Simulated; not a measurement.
The calculation used DFT PBE, scalar-relativistic, plane waves, PAW. Settings: cutoff 420 eV, Γ-centred meshes spaced at most about 0.3 Å⁻¹, and about 0.25 Å⁻¹ or finer for metals (2π included), Gaussian smearing. No spin polarisation.

Each guess is relaxed in cell and atoms at zero pressure, on a coarse mesh first where it starts far from rest and then on a converged one. The steps can't lower the symmetry of the start, but it can rise. Energies are static (0 K, no zero-point motion).

Two unrelaxed guesses for Nb2MoS6:

A. (collinear spin from parallel moments)

```xyz
9
Lattice="6.0475 0.0000 0.0000 -3.0237 5.2372 0.0000 0.0000 0.0000 6.0621" Properties=species:S:1:pos:R:3 pbc="T T T"
Nb    3.0238    1.7457    0.0000
Nb    0.0000    3.4915    0.0000
Mo    0.0000    0.0000    0.0000
S     2.0158    3.4915    1.5101
S     2.0158    0.0000    1.5101
S    -1.0079    1.7457    1.5101
S    -2.0158    3.4915    4.5521
S     4.0317    0.0000    4.5521
S     1.0079    1.7457    4.5521
```

B. (collinear spin from parallel moments)

```xyz
9
Lattice="3.4915 0.0000 0.0000 -1.7457 3.0237 0.0000 0.0000 0.0000 18.1864" Properties=species:S:1:pos:R:3 pbc="T T T"
Nb    0.0000    0.0000    6.0621
Nb    0.0000    0.0000   12.1243
Mo    0.0000    0.0000    0.0000
S     0.0000    2.0158    1.5100
S     0.0000    2.0158    7.5723
S     0.0000    2.0158   13.6343
S     1.7458    1.0079    4.5521
S     1.7458    1.0079   10.6141
S     1.7458    1.0079   16.6764
```

Question: Do they relax into the same structure? If not, which is lower?

Answer: No. A ends lower, by 11 meV/atom. A: P-31m at 21.3 Å³/atom → P-31m at 21.2 Å³/atom; B: P-3m1 at 21.3 Å³/atom → P-3m1 at 21.1 Å³/atom. Counting S atoms around Mo and Nb (those within 1.25 times the shortest such distance or 1.15 times the sum of covalent radii), the end of A and the end of B both have Nb 6, Mo 6. End of A. Conventional cell: a = 5.743 Å, c = 6.670 Å. Nb has 6 S at 2.47 Å, 3 Nb at 3.32 Å and 3 Mo at 3.32 Å; around Mo lie 6 S at 2.45 Å and 6 Nb at 3.32 Å; S is surrounded by 1 Mo at 2.45 Å and 2 Nb at 2.47 Å. End of B. Conventional cell: a = 3.330 Å, c = 19.765 Å. Around Nb lie 6 S at 2.48 Å; Mo is surrounded by 6 S at 2.45 Å; S on its first site has 3 Mo at 2.45 Å; 2 more sites not described.

Cells without such a test can be saddle points. Shaken at random and relaxed again, the end of B came back. For metals, differences of a few meV/atom aren't resolved. Weakly bound directions are ill-defined at this level, which has no dispersion term (P-31m, P-3m1), and this can change margins and order among such cells.
